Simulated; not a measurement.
**TiO2 monolayer (1T): modes against uniaxial strain along a, the zigzag direction, with the width clamped**

Wanted: the shifts of the zone-centre modes of TiO2 monolayer (1T) with strain.

Calculated with an electronic-structure code; DFT PBE, scalar-relativistic, plane waves, PAW; PAW set soft_1.

Most raw output is cut from this account.

### 1. Set-up

The cell holds 3 atoms: 1 Ti and 2 O. Its edges and angles: a = 3.020 Å, b = 3.020 Å, c = 28.308 Å, α = 90.0°, β = 90.0°, γ = 120.0°. Vacuum lies along c. The height across the vacuum is the one that the program set for its solve, not the one typed.

### 2. A rough relaxation first

A rough relaxation comes first, because large forces or stress need no tight tolerances yet. The program lengthens the typed cell of 20.0 Å along the normal to 28.3 Å, as its cut-off of the electrostatics needs, and moves no atom.

The input, input.yaml:

```yaml
crystal:
  lattice:
    - [3.02, 0.0, 0.0]
    - [-1.51, 2.6154, 0.0]
    - [0.0, 0.0, 20.0]
  atoms:
    - { symbol: Ti, position: [0.0, 0.0, 0.5] }
    - { symbol: O, position: [0.333333, 0.666667, 0.55635] }
    - { symbol: O, position: [0.666667, 0.333333, 0.44365] }
  periodic: [true, true, false]
kpoints:
  mp_grid: { grid: [9, 9, 1] }
hamiltonian:
  xc: pbe
  pseudopotentials: { kind: paw, paw: { folder: soft_1 } }
scf:
  occupations: { method: gaussian, width: 0.1 }
output:
  forces: true
  stress: true
  eigenvalues: true
relax:
  adjacent_minimum: "off"
  f_tol: 0.05
  max_steps: 80
  cell: { stress_2d_tol: 0.02 }
```

The run is started by

```sh
$ dft run input.yaml --threads 4 --pin off --max-ram 16384MiB --backend cpu --events-out ev --progress --plain --runs-dir out
```

The job ended after 9.1 s (4 threads of Arm Neoverse V1, shared host; peak memory 0.49 GiB; 32 s of CPU time).

Relaxation path:

```csv
step,energy less that of the first step (eV),largest force component (eV/Å),volume (Å³)
1,0.0000,2.8980,223.59
2,-0.4737,0.0010,230.76
3,-0.5394,0.0610,221.23
4,-0.5427,0.0136,219.03
5,-0.5427,0.0014,219.19
6*,-0.5410,0.0010,219.19
7,-0.5411,0.0000,219.07
8*,-0.5410,0.0000,219.07
```

Relaxation steps marked * repeat the geometry before them on a plane-wave basis chosen anew for their cell, so energy and pressure can jump there.

The run keeps the 12 symmetry operations that it works with, so distortions that break them were not tested.

```csv
cell as run,before,after,change
a (Å),3.020,2.989,-1.0 %
b (Å),3.020,2.989,-1.0 %
```

The atoms that moved most (Å, along periodic axes as changes of fractional coordinates times the final cell, across vacuum about the mean position):

```csv
atom,dx,dy,dz,length
O3,0.000,0.000,0.162,0.162
O2,0.000,0.000,-0.162,0.162
```

Final coordinates:

```xyz
3
Lattice="2.9893 0.0000 0.0000 -1.4947 2.5888 0.0000 0.0000 0.0000 28.3080" Properties=species:S:1:pos:R:3
Ti    0.0000    0.0000   10.0000
O     0.0000    1.7259   10.9650
O     1.4947    0.8629    9.0350
```

Numbers from this step:

```
gap on the k-mesh : 2.752 eV
area per atom     : 2.58 Å²
```

The cell shrank by 1.0 % in its periodic edges. First to last step the energy falls by 0.541 eV, across changes of basis; the largest move, 0.16 Å, is that of O3 and 1 other atom alike.

### 3. Bringing the structure to rest

The cell and atoms are relaxed, since residual forces and stress would shift the frequencies.

The input, input.yaml:

```yaml
crystal:
  lattice:
    - [2.9893087275, 0.0, 0.0]
    - [-1.4946543637, 2.5888172977, 0.0]
    - [0.0, 0.0, 28.308]
  atoms:
    - { symbol: Ti, position: [0.0, 0.0, 0.3532570298] }
    - { symbol: O, position: [0.3333333333, 0.6666666667, 0.3873456879] }
    - { symbol: O, position: [0.6666666667, 0.3333333333, 0.3191683718] }
  periodic: [true, true, false]
kpoints:
  mp_grid: { grid: [9, 9, 1] }
hamiltonian:
  xc: pbe
  pseudopotentials: { kind: paw, paw: { folder: soft_1 } }
scf:
  occupations: { method: gaussian, width: 0.02 }
output:
  forces: true
  stress: true
  eigenvalues: true
  write_density: true
  write_potential: true
  elf: true
  volumetric_format: npy
relax:
  adjacent_minimum: "off"
  f_tol: 0.005
  max_steps: 80
  cell: { stress_2d_tol: 0.02 }
```

Run time: 2.6 s. Hardware: 4 threads; peak memory 0.48 GiB.

Little changed from the start: no atom moved by 0.005 Å and no cell edge by 0.1 %.

ELF in the ac plane at fractional y = 0.000, with atoms of Ti within 0.2 Å of it. It is the smooth field of the valence electrons, not physical close to the nuclei.

Ten even steps from '_' (0.00) to '@' (0.72), each cell a mean:
```
______________________________
______________________________
______________________________
______________________________
______________________________
______________________________
______________________________
______________________________
______________________________
______________________________
______________________________
______________________________
______________________________
__________..::::::::..________
::::::::--**%%@@@@%%**--::::::
@@@@@@##--..::====::..--##@@@@
........--**%%%%%%%%**--......
__________............________
______________________________
______________________________
______________________________
______________________________
______________________________
______________________________
```
Columns run along a (3.0 Å), rows up along c (28.3 Å). Atoms in or near the plane, at fractional coordinates: Ti at (0.00, 0.35).

Electrostatic potential energy in the ac plane at fractional y = 0.000, with atoms of Ti within 0.2 Å of it. With pseudopotentials it is smooth inside the atoms' cores, unlike the true potential.

Ten even steps from '0' (-27 eV) to '9' (0 eV), each cell a mean:
```
999999999999999
999999999999999
999999999999999
999999999999999
999999999999999
999999999999999
999999999999999
999999999999999
999999999999999
999999999999999
999999999999999
999999999999999
999999999999999
999999999999999
444577888877554
000004677640000
556778888887765
999999999999999
999999999999999
999999999999999
999999999999999
999999999999999
999999999999999
999999999999999
```
Columns run along a (3.0 Å; values clipped at the 3rd and 97th percentile), rows up along c (28.3 Å). Atoms in or near the plane, at fractional coordinates: Ti at (0.00, 0.35).

Valence density in the ac plane at fractional y = 0.000, with atoms of Ti within 0.2 Å of it. It is the smooth field of the valence electrons, not physical close to the nuclei.

Ten steps, logarithmic in the rise over the least value, from '0' (0.00 × 1e0 e/Å³) to '9' (8.63 × 1e0 e/Å³), each cell a mean:
```
000000000000000
000000000000000
000000000000000
000000000000000
000000000000000
000000000000000
000000000000000
000000000000000
000000000000000
000000000000000
000000000000000
000000000000000
000000000000000
000000000000000
443323333332334
998743333334789
332222333322223
000000000000000
000000000000000
000000000000000
000000000000000
000000000000000
000000000000000
000000000000000
```
Columns run along a (3.0 Å), rows up along c (28.3 Å). Atoms in or near the plane, at fractional coordinates: Ti at (0.00, 0.35).

### 4. Tight relaxation

Phonons need small forces and stress, so the relaxation is finished with tight tolerances on 9×9×1 k points.

Changes to input.yaml since step 3:

```diff
@@ -16,3 +16,3 @@
 scf:
-  occupations: { method: gaussian, width: 0.02 }
+  occupations: { method: fixed }
 output:
@@ -27,4 +27,4 @@
   adjacent_minimum: "off"
-  f_tol: 0.005
-  max_steps: 80
-  cell: { stress_2d_tol: 0.02 }
+  f_tol: 0.001
+  max_steps: 60
+  cell: { stress_2d_tol: 0.002 }
```

It took 3.6 s on 4 threads; peak memory 0.48 GiB.

Little changed from the start: no atom moved by 0.005 Å and no cell edge by 0.1 %.

ELF in the ac plane at fractional y = 0.000, with atoms of Ti within 0.2 Å of it. It is the smooth field of the valence electrons, not physical close to the nuclei.

Values, 24 rows by 15 columns, each cell a mean:
```
0.00 0.00 0.00 0.00 0.00 0.00 0.00 0.00 0.00 0.00 0.00 0.00 0.00 0.00 0.00
0.00 0.00 0.00 0.00 0.00 0.00 0.00 0.00 0.00 0.00 0.00 0.00 0.00 0.00 0.00
0.00 0.00 0.00 0.00 0.00 0.00 0.00 0.00 0.00 0.00 0.00 0.00 0.00 0.00 0.00
0.00 0.00 0.00 0.00 0.00 0.00 0.00 0.00 0.00 0.00 0.00 0.00 0.00 0.00 0.00
0.00 0.00 0.00 0.00 0.00 0.00 0.00 0.00 0.00 0.00 0.00 0.00 0.00 0.00 0.00
0.00 0.00 0.00 0.00 0.00 0.00 0.00 0.00 0.00 0.00 0.00 0.00 0.00 0.00 0.00
0.00 0.00 0.00 0.00 0.00 0.00 0.00 0.00 0.00 0.00 0.00 0.00 0.00 0.00 0.00
0.00 0.00 0.00 0.00 0.00 0.00 0.00 0.00 0.00 0.00 0.00 0.00 0.00 0.00 0.00
0.00 0.00 0.00 0.00 0.00 0.00 0.00 0.00 0.00 0.00 0.00 0.00 0.00 0.00 0.00
0.00 0.00 0.00 0.00 0.00 0.00 0.00 0.00 0.00 0.00 0.00 0.00 0.00 0.00 0.00
0.00 0.00 0.00 0.00 0.00 0.00 0.00 0.00 0.00 0.00 0.00 0.00 0.00 0.00 0.00
0.00 0.00 0.00 0.00 0.00 0.00 0.00 0.00 0.00 0.00 0.00 0.00 0.00 0.00 0.00
0.00 0.00 0.00 0.00 0.00 0.00 0.00 0.00 0.00 0.00 0.00 0.00 0.00 0.00 0.00
0.01 0.01 0.01 0.03 0.07 0.12 0.16 0.19 0.19 0.16 0.12 0.07 0.03 0.01 0.01
0.21 0.19 0.16 0.15 0.25 0.45 0.60 0.65 0.65 0.60 0.45 0.25 0.15 0.16 0.19
0.67 0.71 0.72 0.56 0.23 0.11 0.21 0.30 0.30 0.21 0.11 0.23 0.56 0.72 0.71
0.12 0.11 0.09 0.12 0.26 0.46 0.59 0.64 0.64 0.59 0.46 0.26 0.12 0.09 0.11
0.01 0.01 0.01 0.02 0.04 0.08 0.11 0.13 0.13 0.11 0.08 0.04 0.02 0.01 0.01
0.00 0.00 0.00 0.00 0.00 0.00 0.00 0.00 0.00 0.00 0.00 0.00 0.00 0.00 0.00
0.00 0.00 0.00 0.00 0.00 0.00 0.00 0.00 0.00 0.00 0.00 0.00 0.00 0.00 0.00
0.00 0.00 0.00 0.00 0.00 0.00 0.00 0.00 0.00 0.00 0.00 0.00 0.00 0.00 0.00
0.00 0.00 0.00 0.00 0.00 0.00 0.00 0.00 0.00 0.00 0.00 0.00 0.00 0.00 0.00
0.00 0.00 0.00 0.00 0.00 0.00 0.00 0.00 0.00 0.00 0.00 0.00 0.00 0.00 0.00
0.00 0.00 0.00 0.00 0.00 0.00 0.00 0.00 0.00 0.00 0.00 0.00 0.00 0.00 0.00
```
Columns run along a (3.0 Å), rows up along c (28.3 Å). Atoms in or near the plane, at fractional coordinates: Ti at (0.00, 0.35).

Electrostatic potential energy in the ac plane at fractional y = 0.000, with atoms of Ti within 0.2 Å of it. With pseudopotentials it is smooth inside the atoms' cores, unlike the true potential.

Values in eV, 24 rows by 15 columns, each cell a mean:
```
  0   0   0   0   0   0   0   0   0   0   0   0   0   0   0
  0   0   0   0   0   0   0   0   0   0   0   0   0   0   0
  0   0   0   0   0   0   0   0   0   0   0   0   0   0   0
  0   0   0   0   0   0   0   0   0   0   0   0   0   0   0
  0   0   0   0   0   0   0   0   0   0   0   0   0   0   0
  0   0   0   0   0   0   0   0   0   0   0   0   0   0   0
  0   0   0   0   0   0   0   0   0   0   0   0   0   0   0
  0   0   0   0   0   0   0   0   0   0   0   0   0   0   0
  0   0   0   0   0   0   0   0   0   0   0   0   0   0   0
  0   0   0   0   0   0   0   0   0   0   0   0   0   0   0
  0   0   0   0   0   0   0   0   0   0   0   0   0   0   0
  0   0   0   0   0   0   0   0   0   0   0   0   0   0   0
  0   0   0   0   0   0   0   0   0   0   0   0   0   0   0
 -1  -1  -1  -1   0   0   0   0   0   0   0   0  -1  -1  -1
-15 -14 -13 -11  -8  -6  -4  -4  -4  -5  -5  -8 -11 -13 -14
-27 -27 -27 -27 -25 -15  -9  -7  -7  -9 -15 -25 -27 -27 -27
-12 -12 -10  -8  -6  -4  -4  -3  -3  -4  -4  -6  -8 -10 -12
 -1  -1  -1   0   0   0   0   0   0   0   0   0   0  -1  -1
  0   0   0   0   0   0   0   0   0   0   0   0   0   0   0
  0   0   0   0   0   0   0   0   0   0   0   0   0   0   0
  0   0   0   0   0   0   0   0   0   0   0   0   0   0   0
  0   0   0   0   0   0   0   0   0   0   0   0   0   0   0
  0   0   0   0   0   0   0   0   0   0   0   0   0   0   0
  0   0   0   0   0   0   0   0   0   0   0   0   0   0   0
```
Columns run along a (3.0 Å; values clipped at the 3rd and 97th percentile), rows up along c (28.3 Å). Atoms in or near the plane, at fractional coordinates: Ti at (0.00, 0.35).

Valence density in the ac plane at fractional y = 0.000, with atoms of Ti within 0.2 Å of it. It is the smooth field of the valence electrons, not physical close to the nuclei.

Ten steps, logarithmic in the rise over the least value, from '_' (0.00 × 1e0 e/Å³) to '@' (8.63 × 1e0 e/Å³), each cell a mean:
```
______________________________
______________________________
______________________________
______________________________
______________________________
______________________________
______________________________
______________________________
______________________________
______________________________
______________________________
______________________________
______________________________
______________________________
====----::------------::----==
@@@@%%##==------------==##%%@@
----::::::::--------::::::::--
______________________________
______________________________
______________________________
______________________________
______________________________
______________________________
______________________________
```
Columns run along a (3.0 Å), rows up along c (28.3 Å). Atoms in or near the plane, at fractional coordinates: Ti at (0.00, 0.35).

The largest force component left is 0.15 meV/Å, within the tolerances set.

### 5. Zone-centre response at rest

The force constants come from the linear response of the density to a displacement.

The modes at rest are the reference of the series.

input.yaml, the sections that differ from step 4:

```yaml
crystal:
  lattice:
    - [2.9892727574, 0.0, 0.0]
    - [-1.4946363787, 2.5887861468, 0.0]
    - [0.0, 0.0, 28.308]
  atoms:
    - { symbol: Ti, position: [0.0, 0.0, 0.3532570298] }
    - { symbol: O, position: [0.3333333333, 0.6666666667, 0.3873464766] }
    - { symbol: O, position: [0.6666666667, 0.3333333333, 0.319167583] }
  periodic: [true, true, false]
output:
  eigenvalues: true
phonons:
  method: dfpt
# kpoints, hamiltonian, scf: as in step 4
# relax: removed
```

It took 17 s on 4 threads; peak memory 0.71 GiB.

This step gave:

* sum-rule residual before enforcement: 2.86e-4 eV/Å²
* point group: -3m
* highest optical mode at the zone centre (no LO-TO term): 617.6 cm⁻¹
* lowest optical zone-centre mode: 110.9 cm⁻¹

Without the LO-TO term. Patterns of degenerate modes are one choice out of their space. The modes at Γ (shares of kinetic energy by element, %):

```csv
mode,frequency (cm⁻¹),symmetry,Ti %,O %
1,0.0,acoustic,60,40
2,0.0,acoustic,60,40
3,0.0,acoustic,60,40
4,110.9,Eu,40,60
5,110.9,Eu,40,60
6,480.4,Eg,0,100
7,480.4,Eg,0,100
8,577.3,A1g,0,100
9,617.6,A2u,40,60
```

Displacements in mode 4 (110.9 cm⁻¹), the largest set to 1:
```
Ti1  0.00  0.67  0.00
O2   0.00 -1.00  0.00
O3   0.00 -1.00  0.00
```

Displacements in mode 6 (480.4 cm⁻¹), the largest set to 1:
```
Ti1  0.00  0.00  0.00
O2   0.00 -1.00  0.00
O3   0.00  1.00  0.00
```

Before it was imposed, the acoustic sum rule was missed by 2.9e-4 eV/Å². Small misses are needed for a sound result but don't prove that mesh and cutoff are converged. The lowest optical mode is real, 111 cm⁻¹.

### 6. A member of the series: uniaxial strain of +5 % along a, the zigzag direction, with the width clamped

The cell takes a uniaxial strain of +5 % along a, the zigzag direction, with the width clamped. The cell is held, and the atoms relax in it.

input.yaml, the sections that differ from step 5:

```yaml
crystal:
  lattice:
    - [3.1387363954, 0.0, 0.0]
    - [-1.5693681977, 2.5887861468, 0.0]
    - [0.0, 0.0, 28.308]
  atoms:
    - { symbol: Ti, position: [0.0, 0.0, 0.3532570298] }
    - { symbol: O, position: [0.3335183834, 0.6670367667, 0.3864941794] }
    - { symbol: O, position: [0.6664816166, 0.3329632333, 0.3200198802] }
  periodic: [true, true, false]
output:
  forces: true
  stress: true
  eigenvalues: true
relax:
  adjacent_minimum: "off"
  f_tol: 0.001
  max_steps: 60
# kpoints, hamiltonian, scf: as in step 5
# phonons: removed
```

Run time: 7.3 s. Hardware: 4 threads; peak memory 0.54 GiB.

Relaxation path:

```csv
step,energy less that of the first step (eV),largest force component (eV/Å)
1,0.0000,0.1046
2,-0.0006,0.0127
3,-0.0006,0.0029
4,-0.0006,0.0000
```

The run keeps the 4 symmetry operations that it works with, so distortions that break them were not tested.

Final coordinates:

```xyz
3
Lattice="3.1387 0.0000 0.0000 -1.5694 2.5888 0.0000 0.0000 0.0000 28.3080" Properties=species:S:1:pos:R:3
Ti    0.0000    0.0000   10.0000
O     0.0000    1.7264   10.9351
O     1.5694    0.8624    9.0649
```

Numbers from this step:

- gap on the k-mesh: 2.462 eV
- area per atom: 2.709 Å²

The largest force component left is 0.024 meV/Å.

### 7. Modes of this member: uniaxial strain of +5 % along a, the zigzag direction, with the width clamped

The zone-centre modes follow for uniaxial strain of +5 % along a, the zigzag direction, with the width clamped.

input.yaml, the sections that differ from step 6:

```yaml
crystal:
  lattice:
    - [3.1387363954, 0.0, 0.0]
    - [-1.5693681977, 2.5887861468, 0.0]
    - [0.0, 0.0, 28.308]
  atoms:
    - { symbol: Ti, position: [0.0, 0.0, 0.3532570298] }
    - { symbol: O, position: [0.3334371758, 0.6668743516, 0.3862890842] }
    - { symbol: O, position: [0.6665628242, 0.3331256484, 0.3202249754] }
  periodic: [true, true, false]
output:
  eigenvalues: true
phonons:
  method: dfpt
# kpoints, hamiltonian, scf: as in step 6
# relax: removed
```

Wall time 27 s (4 threads); peak memory 0.8 GiB.

Numbers from this step:

| Quantity | Value |
| --- | --- |
| sum-rule residual before enforcement | 3.05e-4 eV/Å² |
| point group | 2/m |
| highest optical mode at the zone centre (no LO-TO term) | 588.7 cm⁻¹ |
| lowest optical zone-centre mode | -186.0 cm⁻¹ |

Without the LO-TO term. Patterns of degenerate modes are one choice out of their space. The modes at Γ (shares of kinetic energy by element, %) (negative means imaginary):

```csv
mode,frequency (cm⁻¹),symmetry,Ti %,O %
1,-186.0,Au,40,60
2,-73.7,Bu,40,60
3,0.0,acoustic,60,40
4,0.0,acoustic,60,40
5,0.0,acoustic,60,40
6,445.7,Bg,0,100
7,480.8,Ag,0,100
8,556.0,Ag,0,100
9,588.7,Bu,40,60
```

Displacements in mode 1 (-186.0 cm⁻¹), the largest set to 1:
```
Ti1  0.67  0.00  0.00
O2  -1.00  0.00  0.00
O3  -1.00  0.00  0.00
```

Displacements in mode 9 (588.7 cm⁻¹), the largest set to 1:
```
Ti1  0.00  0.07  0.67
O2   0.00 -0.11 -1.00
O3   0.00 -0.11 -1.00
```

The lowest optical mode is imaginary, 186.0i cm⁻¹, so the energy falls along it, and the highest lies at 588.7 cm⁻¹.

Between step 5 and this run (strain 5 %) the value for the highest optical mode at the zone centre (no LO-TO term) moves from 618 cm⁻¹ to 589 cm⁻¹ (-5 %).

(Continued in part 2 of 2.)

[Logs are printed without paths, hosts, clocks, repeated set-up lines and the standing remarks that a program may print on its own settings, such as how far it seeks lower states.]

[Hosts, paths, dates, database ids (printed as entryN), source tags and the programs' standing remarks are cut or masked in the printed files.]
